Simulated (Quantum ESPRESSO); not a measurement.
VO2, 6 atoms in the cell. It takes space group Fm-3m (No. 225, cubic). The conventional cell has a = 4.746 Å, b = 4.746 Å, c = 4.746 Å, α = 90.00°, β = 90.00°, γ = 90.00°. V (site symmetry m-3m) has 8 O at 2.05 Å as nearest neighbours. Around O (site symmetry -43m) lie 4 V at 2.05 Å. Measurements of this composition are mostly on another form, of space group No. 14.

```yaml
Program: Quantum ESPRESSO 7.5
Task: single point
Functional: PBE
Potentials_or_basis: JTH 2.0 PBE
Cutoff: 490 eV
Density_cutoff: 2939 eV
k_mesh: 3 × 3 × 3
Occupations: gaussian, width 0.05 eV
Spin: collinear spin, antiferromagnetic start
Starting_moments: "[1.0, 0.0, 0.0, -1.0, -0.0, -0.0] μB"
Hubbard_terms: V d U = 7 eV
Hubbard_projectors: ortho-atomic
Double: 6
Magnetic_state_asked_for: afm_doubled
Moments_locked: none
Start_of_the_occupations: random4
Formal_shell_electrons: 1 d1, 4 d1
Mixing_beta: 0.3
Iterations_with_occupations_held: 8
Nosym: yes
SCF_threshold: 1.5e-06 Ry
Most_SCF_iterations: 100
Mixing_ndim: 12
```

Potentials or basis: JTH 2.0 PBE.

Launch:

```sh
$ OMP_NUM_THREADS=1 pw.x -in start.in > start.out
$ cp occup.txt tmp/pwscf.save/occup.txt
$ OMP_NUM_THREADS=1 pw.x -in pw.in > pw.out
```

Hardware: 1 thread of Arm Neoverse V1 (shared host).

Question: How long does it take, and how much memory?

Answer: Run time: 6.8 min on 1 thread of Arm Neoverse V1 (shared host), peak memory 0.16 GiB. Counts: scf iterations 56, k pools 1, bands 37, k points 14, g dense 19405.
